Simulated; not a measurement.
Input

```yaml
crystal:
  lattice:
    - [4.665877109, 0.0, 0.0]
    - [-2.3329385545, 4.0407681073, 0.0]
    - [0.0, 0.0, 2.8601826678]
  atoms:
    - { symbol: Nb, position: [0.0, 0.0, 0.0] }
    - { symbol: Nb, position: [0.3333333333, 0.6666666667, 0.5] }
    - { symbol: Nb, position: [0.6666666667, 0.3333333333, 0.5] }
hamiltonian:
  xc: rpbe
  pseudopotentials:
    kind: paw
    paw:
      Nb: "pseudopotentials/Nb.paw"
basis:
  ecutwfc: 420
  fft_grid_basis: typed
kpoints:
  mp_grid: { grid: [8, 8, 11], shift: [0, 0, 0] }
magnetization:
  spin_polarized: false
scf:
  occupations: { method: fermi_dirac, width: 0.1 }
relax:
  max_steps: 60
  f_tol: 0.01
  cell: {}
```

Output

```
Engine: dft, aarch64-unknown-linux-gnu
Pseudopotentials: kind: paw
Pseudopotential: Nb, paw, valence charge 13, recommended cutoff 420 eV (normal) 
Functional definition: RPBE
  parameter kappa = 0.804
  parameter beta = 0.06672455060314922
  exchange = rpbe_x(kappa = kappa, mu = beta*pi^2/3)
  correlation = pbe_c(beta = beta)
Crystal: 3 atoms, lattice volume = 53.925 Å³
Basis set: ecut = 420 eV, 1071 PW (Γ), exchange–correlation on 64×64×40 points (8 copies of the dense FFT grid, shifted against one another)
Bands: 24, of which v1, the nominal top of the filled ones, is band 20 counted from 1 (19 counted from 0)
Symmetry: 24 space group operations
Space group: P6/mmm (ITA 191), of the structure as read, at distance tolerance 3.8e-5 Å
k-points: 60 of 704
Non-local potential: Nb, projectors of the file, l = 0: 3, l = 1: 2, l = 2: 2, l = 3: 1
PAW form: soft (Blöchl's): semilocal exchange-correlation on the pseudo side does not see the compensation charge
PAW frozen core: Nb, regenerated for the run's functional, and the local potential with it (the file was generated under x = pbe(κ = 0.804, μ = 0.2195149727645171), c = pbe(β = 0.06672455060314922))
PAW one-centre angular grid: Nb, 590 points (default); XC on 64 Gauss nodes
Initial density: superposition of atomic densities (neutral atoms: chi_scale 0, normalization atom), corrected by the library's trained network
Initial wavefunctions: pseudopotential atomic-orbital guess
Functional: x = rpbe, c = pbe(β = 0.06672455060314922)
SCF iter   1: F=—  HF=-13676.651599 eV  |F-HF|=—  |Δ(HF+E_count)|=         —  Δρ=1.37e-2  dr2=2.10e-1  ethr=1.77e-3  ⟨swp⟩=5.0  Hψ=5874  notcnv=0
SCF iter   2: F=—  HF=-13676.641348 eV  |F-HF|=—  |Δ(HF+E_count)|=   1.03e-2  Δρ=9.51e-3  dr2=1.20e-1  ethr=5.39e-4  ⟨swp⟩=1.0  Hψ=1920  notcnv=0
SCF iter   3: F=—  HF=-13676.628191 eV  |F-HF|=—  |Δ(HF+E_count)|=   1.32e-2  Δρ=1.73e-3  dr2=1.36e-3  ethr=3.09e-4  ⟨swp⟩=2.0  Hψ=1884  notcnv=0
SCF iter   4: F=—  HF=-13676.628090 eV  |F-HF|=—  |Δ(HF+E_count)|=   1.01e-4  Δρ=4.52e-4  dr2=1.42e-4  ethr=3.48e-6  ⟨swp⟩=2.0  Hψ=1977  notcnv=0
SCF iter   5: F=—  HF=-13676.628068 eV  |F-HF|=—  |Δ(HF+E_count)|=   2.21e-5  Δρ=9.26e-5  dr2=7.41e-6  ethr=3.64e-7  ⟨swp⟩=2.4  Hψ=2369  notcnv=0
SCF iter   6: F=—  HF=-13676.628068 eV  |F-HF|=—  |Δ(HF+E_count)|=   2.59e-7  Δρ=1.64e-5  dr2=1.38e-7  ethr=1.90e-8  ⟨swp⟩=2.0  Hψ=1691  notcnv=0
SCF iter   7: F=-13676.628068 eV  HF=-13676.628068 eV  |F-HF|=6.71e-10  |Δ(HF+E_count)|=   2.00e-8  Δρ=2.74e-6  dr2=1.82e-9  ethr=2.56e-10  ⟨swp⟩=4.0  Hψ=4440  notcnv=0
SCF 1 converged in 7 iterations: F = -13676.628068 eV  dr2 = 1.82e-9
...
SCF iter   2: F=—  HF=-13676.997878 eV  |F-HF|=—  |Δ(HF+E_count)|=   5.88e-6  Δρ=9.79e-5  dr2=6.06e-7  ethr=6.01e-9  ⟨swp⟩=2.0  Hψ=2547  notcnv=0
SCF iter   3: F=—  HF=-13676.997882 eV  |F-HF|=—  |Δ(HF+E_count)|=   3.56e-6  Δρ=5.58e-6  dr2=3.45e-9  ethr=1.55e-9  ⟨swp⟩=2.0  Hψ=2587  notcnv=0
SCF iter   4: F=—  HF=-13676.997882 eV  |F-HF|=—  |Δ(HF+E_count)|=   6.73e-9  Δρ=7.14e-7  dr2=1.88e-10  ethr=8.85e-12  ⟨swp⟩=3.0  Hψ=3011  notcnv=0
iter 5 did not close the SCF: its close was put off for the readings that it lacked (scf_convergence_deferred on its scf_iter line)
SCF iter   5: F=-13676.997882 eV  HF=-13676.997882 eV  |F-HF|=3.64e-12  |Δ(HF+E_count)|=  4.00e-11  Δρ=8.34e-8  dr2=3.62e-12  ethr=1.00e-12  ⟨swp⟩=1.0  Hψ=1440  notcnv=0
SCF iter   6: F=-13676.997882 eV  HF=-13676.997882 eV  |F-HF|=1.82e-12  |Δ(HF+E_count)|=    0.00e0  Δρ=1.46e-8  dr2=6.55e-14  ethr=1.00e-12  ⟨swp⟩=3.5  Hψ=5566  notcnv=0
SCF 6 converged in 6 iterations: F = -13676.997882 eV  dr2 = 6.55e-14
relax step   6: F+E_penalty+E_count = -13676.99788200 eV  Δ(F+E_penalty+E_count) = -7.084e-4 eV  max|allowed force component| = 1.480e-16 eV/Å  Δτ_max = 0.0000 Å  P = -0.006 GPa  Ω = 56.486 Å³  stress off target by 7.24e-3 GPa  SCF on the basis re-selected at this cell (its energy is not comparable with the rows above)  (6 SCF iters)
basis re-selected at this cell: Δ(F+E_penalty+E_count) = -7.084e-4 eV, ΔP = -0.006 GPa vs the last step (what re-selecting the basis moved, of the pressure what is left beyond the Pulay correction that the steps carried, after the strain that the cell walked since its last selection, with what the two solves' SCF thresholds leave and, on support functions, any second-order correction that the steps lacked; it is no measure of the basis error at this ecutwfc). The dense FFT grid was sized anew with the basis: this SCF ran on 36×36×20 points, the steps before it on 32×32×20, so part of this shift can come from that change (see relax.cell in the input reference). This SCF's stress stands 7.24e-3 GPa from its target on what of the cell is left free (relax.cell.stress_tol is 5.00e-2 GPa) and its largest allowed force component is 1.48e-16 eV/Å (relax.f_tol is 1.00e-2 eV/Å): within both
SCF converged after 6 iterations
Free energy (F): -13676.997882 eV
Harris-Foulkes:  -13676.997882 eV  (|F-HF|=1.82e-12)
Internal energy: -13676.888058 eV  (E = F + TS)
E sigma→0 (E₀):  -13676.942970 eV
Entropy (-TS):   -0.109824 eV (-36.608 meV/atom)
Fermi energy:    17.185447 eV
--- Per-component energies (eV) ---
  E_band       = -236.032015
  E_kinetic    = 1181.978763
  E_local      = -2175.975102  (includes V_loc(G=0)·N_el)
  E_nonlocal   = 357.272671
  E_hartree    = 679.426790
  E_xc         = -526.497519
  E_vxc        = -637.658439  (∫ρ·V_xc dr)
  E_paw        = -9240.065042  (= ΣΔE_a)
  E_vpaw       = -320.503502  (= ΣTr[D̂ρ^β])
  E_aug_tail   = 0.000018  (compensation charges beyond the density's cutoff)
  E_ewald      = -3952.770853
  E_core_change = -0.257785  (= ΣΔE_core)
  E_smearing   = -0.109824  (= −TS)
  E_closure    = -0.000000  (closes the sum)
  Σ components = -13676.997882   (vs F -13676.997882, Δ=0.00e0)
--- Forces (eV/Å), atoms counted from 1 ---
  atom   1  Nb     0.00000000    -0.00000000     0.00000000
  atom   2  Nb     0.00000000     0.00000000    -0.00000000
  atom   3  Nb    -0.00000000    -0.00000000     0.00000000
  max |Σ_I F_I| component: 1.85e-17 eV/Å
--- Stress (GPa, compression-positive) ---
       -0.005011       0.000000      -0.000000
        0.000000      -0.005011      -0.000000
       -0.000000      -0.000000      -0.007243
  P = ⅓ Tr σ = -0.0058 GPa (-0.058 kbar)
--- Relaxed structure (5 steps of the walk, 5 accepted, 1 SCFs on fresh bases) ---
  F+E_penalty+E_count = -13676.99788200 eV   max|allowed force component| = 1.480e-16 eV/Å   (the final SCF, on the basis selected at the relaxed cell)
  cell:  # Å, volume = 56.4862 Å³
    - [4.911976764863983, 1.2685536663326983e-33, -4.7570762487476185e-33]
    - [-2.4559883824319915, 4.25389666117111, 2.3785381243738092e-33]
    - [-2.818884815793359e-33, 0.0, 2.7033283514959825]
  atoms:
    - { symbol: Nb, position: [1.067483951063039e-34, -1.3239575395060932e-35, -6.803732280980814e-35] }
    - { symbol: Nb, position: [0.33333333333333337, 0.6666666666666667, 0.49999999999999994] }
    - { symbol: Nb, position: [0.6666666666666667, 0.33333333333333337, 0.49999999999999994] }
```

Timing: the RPBE relaxation behind this (3 atoms in its input) needed 12 s (wall time) on 2 threads of Arm Neoverse V1. The host was shared with other jobs. The program was a development build.
